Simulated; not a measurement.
**What a trial cell of NbN2 relaxes into**

Method: DFT PBE, scalar-relativistic, plane waves, PAW. Cutoff 420 eV, Γ-centred k mesh, Gaussian smearing, no spin polarisation in the final step.

The start puts NbN2 on the cadmium chloride structure type (R-3m, No. 166), with Nb in place of Cd, N in place of Cl, at a guessed volume.

```
CELL_PARAMETERS angstrom
1.43627 0.82923 4.33791
-1.43627 0.82923 4.33791
0.00000 -1.65847 4.33791
ATOMIC_POSITIONS crystal
Nb 0.00000 0.00000 0.00000
N 0.75000 0.75000 0.75000
N 0.25000 0.25000 0.25000
```

Cell and atoms relax at zero pressure; the relaxation can't lower the symmetry of the start. After a coarse first stage the cell is made exact in the group found at 0.06 Å.

The zero of energy is the elements' standard structures at the same level (N₂ as a molecule); no fitted shifts are applied.

Problem. Describe the relaxed structure.

Solution. It keeps R-3m (No. 166). The result has the cadmium chloride structure. Conventional cell: a = 3.163 Å, c = 14.061 Å. Nb has 6 N at 2.08 Å; around N lie 3 Nb at 2.08 Å.

Space group R-3m:H (No. 166). a = 3.163 Å, b = 3.163 Å, c = 14.061 Å, α = 90.00°, β = 90.00°, γ = 120.00°
| atom | site | symmetry | x | y | z |
| --- | --- | --- | --- | --- | --- |
| Nb | 3a | -3m | 0.0000 | 0.0000 | 0.0000 |
| N | 6c | 3m | 0.0000 | 0.0000 | 0.7382 |

Problem. What are its volume, energy, density and gap?

Solution. The volume per atom is 13.5 Å³. The density is 4.9 g/cm³ and the energy over the elements is -0.01 eV/atom. The gap on the 18×18×18 mesh is 0 eV (a metal).

The final run used a 18×18×18 mesh on its 3-atom cell and 0.10 eV smearing. For metals, differences of a few meV/atom aren't resolved. Weakly bound directions are ill-defined at this level, which has no dispersion term. A later test with randomly moved atoms lowered the energy by 339 meV/atom on a coarse mesh, so it isn't stable against such moves and is likely a saddle point held by symmetry. The steps took about 4 core-minutes in all.